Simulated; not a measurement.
Structure optimisation: gallium, simple cubic

Method: DFT, PBEsol, plane waves (420 eV) with PAW, scalar-relativistic. The PAW files were generated under PBE, with cores re-solved for the functional.

k-point mesh 11×11×11, Fermi-Dirac smearing 0.1 eV, no spin polarisation. Cell and atoms relax.

Starting structure:

```yaml
crystal:
  lattice:
    - [2.7660252371, 0.0, 0.0]
    - [0.0, 2.7660252371, 0.0]
    - [0.0, 0.0, 2.7660252371]
  atoms:
    - { symbol: Ga, position: [0.0, 0.0, 0.0] }
hamiltonian:
  xc: pbesol
  pseudopotentials:
    kind: paw
    paw:
      Ga: "pseudopotentials/Ga.paw"
basis:
  ecutwfc: 420
  fft_grid_basis: typed
kpoints:
  mp_grid: { grid: [11, 11, 11], shift: [0, 0, 0] }
magnetization:
  spin_polarized: false
scf:
  occupations: { method: fermi_dirac, width: 0.1 }
relax:
  max_steps: 60
  f_tol: 0.01
  cell: {}
output:
  write_density: true
  write_potential: true
  elf: true
  volumetric_format: npy
```

Question: The pressure at the start is -4.8 GPa. By how much does the volume change?

Answer: From 21.16 to 18.79 Å³ per atom, -11.2 %. The final cell has a = 2.658 Å.

Question: How much energy does the relaxation gain?

Answer: 39.8 meV per atom.

The PBEsol relaxation behind this took 2.5 s of wall time on 2 threads of Arm Neoverse V1. The host was shared, so the time is rough. The program was a development build.
